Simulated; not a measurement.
The calculation used DFT PBE, scalar-relativistic, plane waves, PAW. All cells share a 420 eV cutoff and Γ-centred k meshes spaced at most about 0.3 Å⁻¹ (about 0.25 or finer for metals, 2π included). No spin polarisation in the final relaxations.

All energies are static (0 K, no zero-point motion). All come from trial cells, and lower structures may exist.

Question: Order these relaxed structures of Sn2BrF by energy, lowest first, with the energy over the lowest of them.
1.

```
Sn Br F
1.0
     3.45073    0.00000    0.00000
    -1.72537    2.98842    0.00000
     0.00000    0.00000    9.51398
Sn Br F
2 1 1
Cartesian
  1.7254 0.9961 2.7621
  1.7254 0.9961 6.7519
  1.7254 0.9961 0.0000
  0.0000 0.0000 4.7570
```

2.

```
Sn Br F
1.0
     2.85788    1.65000    4.18676
    -2.85788    1.65000    4.18676
     0.00000   -3.30000    4.18676
Sn Br F
2 1 1
Cartesian
  0.0000 0.0000 2.1635
  0.0000 0.0000 10.3968
  0.0000 0.0000 6.2801
  0.0000 0.0000 0.0000
```

3.

```
Sn Br F
1.0
    -2.26359    2.26359    5.09683
     2.26359   -2.26359    5.09683
     2.26359    2.26359   -5.09683
Sn Br F
2 1 1
Direct
  0.71657 0.71657 0.00000
  0.28343 0.28343 0.00000
  0.00000 0.00000 0.00000
  0.50000 0.50000 0.00000
```

4.

```
Sn Br F
1.0
     3.29174    0.00000    0.00000
     0.00000    3.29174    0.00000
     0.00000    0.00000    8.54108
Sn Br F
2 1 1
Direct
  0.00000 0.00000 0.71942
  0.00000 0.00000 0.28058
  0.50000 0.50000 0.00000
  0.50000 0.50000 0.50000
```

Answer: 3 (0 meV/atom), 2 (16 meV/atom), 1 (94 meV/atom), 4 (263 meV/atom). Forms: 3 I4/mmm; 2 R-3m; 1 P-6m2; 4 P4/mmm.

Cells relaxed within their symmetry can be saddle points. Some types were kept out of the candidates beforehand, so the set may lack a known form.

Run times: 4 of the runs behind this (PBE cell relaxation; inputs of 4 atoms) took 1.9 to 4.3 min of wall time each, on one thread of Intel Xeon Platinum 8259CL (Skylake/Cascade Lake). Launch command: `dft run input.yaml --threads 1 --pin off --max-ram 2560MiB --backend cpu --events-out ev --progress --plain --runs-dir out`. The hosts were shared, so the times are rough. The program was a development build.
